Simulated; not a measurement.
Computed with DFT PBE, scalar-relativistic, plane waves, PAW. Settings: cutoff 420 eV, Γ-centred meshes spaced at most about 0.3 Å⁻¹, and about 0.25 Å⁻¹ or finer for metals (2π included), Gaussian smearing. No spin polarisation.

The zero of energy is the elements' standard structures at the same level; no fitted shifts are applied. The references include black phosphorus.

These are static total energies at zero pressure. The comparison covers the computed candidates alone. Kohn–Sham gaps at this level usually fall short of measured ones. The reference form of P is held partly by dispersion forces, which this level lacks.

A search for InGaP2 gave 7 distinct relaxed structures, 1 of them from databases. Coordination counts P atoms around Ga and In (those within 1.25 times the shortest such distance or 1.15 times the sum of covalent radii; the shortest distance is added where it is long for a bond). Cells relaxed within their symmetry can be saddle points.

Task: Which structure of InGaP2 came out lowest?

Result: The one with In and Ga ordered on zinc blende sites, space group P-4m2 (No. 115), reached from: In and Ga ordered on zinc blende sites. It has a = 4.042 Å, c = 5.766 Å, 23.6 Å³/atom, a gap of 0.76 eV on the mesh. In is surrounded by 4 P at 2.55 Å; around Ga lie 4 P at 2.41 Å; P has 2 Ga at 2.41 Å and 2 In at 2.55 Å. Its energy over the elements is −0.313 eV/atom. A negative formation energy is needed for stability but isn't enough: competing phases decide. It is an invented cell; the lowest one relaxed from a database has In and Ga ordered on zinc blende sites, space group R3m (No. 160) and lies 11 meV/atom higher.

```cif
data_structure
_symmetry_space_group_name_H-M 'P-4m2'
_symmetry_Int_Tables_number 115
_cell_length_a 4.0424
_cell_length_b 4.0424
_cell_length_c 5.7663
_cell_angle_alpha 90.000
_cell_angle_beta 90.000
_cell_angle_gamma 90.000
_cell_volume 94.23
loop_
_atom_site_label
_atom_site_type_symbol
_atom_site_symmetry_multiplicity
_atom_site_Wyckoff_symbol
_atom_site_fract_x
_atom_site_fract_y
_atom_site_fract_z
_atom_site_occupancy
In1 In 1 a 0.00000 0.00000 0.00000 1
Ga1 Ga 1 c 0.50000 0.50000 0.50000 1
P1 P 2 g 0.00000 0.50000 0.72917 1
```

Task: How much higher is the Pmmm structure with 28.2 Å³/atom and coordination In 4 from 3.0 Å, Ga 4 from 3.6 Å (reached from: random cell)?

Result: 0.83 eV/atom. It has no gap on its mesh. It holds P–P pairs (shortest 2.03 Å).

Task: How much higher is the Immm structure with 26.7 Å³/atom and coordination In 2, Ga 4 (reached from: random cell)?

Result: 0.76 eV/atom. It has no gap on its mesh. It holds P–P pairs (shortest 2.14 Å).

Some candidate types were left out of the draw beforehand, so a known form may be missing.
